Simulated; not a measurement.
# Se and S on the sites of rock salt: ordering energies of Sn4Se3S

Computed with DFT PBE, scalar-relativistic, plane waves, PAW. All cells share a 420 eV cutoff and Γ-centred k meshes spaced at most about 0.3 Å⁻¹ (2π included). No spin polarisation.

Temperature and zero-point effects are left out. Each row is a relaxed arrangement of Se and S on shared sites of the rock salt type. The column n gives the unlike atoms among the 12 nearest shared sites, averaged over those sites; energies count from the lowest row.

| row | space group | source | atoms | n (of 12) | V (Å³/atom) | gap on mesh (eV) | ΔE (meV/atom) |
| --- | --- | --- | --- | --- | --- | --- | --- |
| 1 | P4/mmm (No. 123) | invented | 8 | 4.00 | 27.16 | 0.15 | ? |
| 2 | Pmmm (No. 47) | invented | 8 | 5.00 | 27.12 | 0.32 | 0.0 |
| 3 | Pm-3m (No. 221) | invented | 8 | 6.00 | 27.17 | 0.27 | 4.5 |
| 4 | I4/mmm (No. 139) | invented | 8 | 6.00 | 27.16 | 0.14 | 2.3 |

The cell of row 1:

```
Sn Se S
1.0
     4.25130    0.00000    0.00000
     0.00000    4.25130    0.00000
     0.00000    0.00000   12.02148
Sn Se S
4 3 1
Direct
  0.00000 0.00000 0.75565
  0.50000 0.50000 0.00000
  0.00000 0.00000 0.24435
  0.50000 0.50000 0.50000
  0.50000 0.50000 0.24878
  0.00000 0.00000 0.50000
  0.50000 0.50000 0.75122
  0.00000 0.00000 0.00000
```

Task: Estimate the missing energy, and say where the row ranks.

Result: 1.4 meV/atom, above row 2 and level, within the noise, with row 4. The count n alone doesn't order these rows. Rows 3 and 4 share n and still differ by 2.2 meV/atom, so farther pairs, strain or a change of electronic state count too. Row 1: Sn on a site of symmetry 4mm has 1 S at 2.94 Å and 5 Se at 3.01–3.07 Å; Sn on a site of symmetry 4/mmm is surrounded by 2 Se at 2.99 Å and 4 S at 3.01 Å; around Se on a site of symmetry 4mm lie 6 Sn at 2.99–3.02 Å; S is surrounded by 6 Sn at 2.94–3.01 Å; 2 more sites not described.

Kohn–Sham gaps at this level usually fall short of measured ones. Only small cells were tried; in real samples the shared sites are often disordered. Some candidate types were left out of the draw beforehand, so a known form may be missing.

Timing: 4 of the runs behind this (PBE cell relaxation; inputs of 8 atoms) took 3 to 8.6 min of wall time each, on one thread of Arm Neoverse N1. Launch command: `dft run input.yaml --threads 1 --pin off --max-ram 2560MiB --backend cpu --events-out ev --progress --plain --runs-dir out`. The hosts were shared, and the program was a development build.
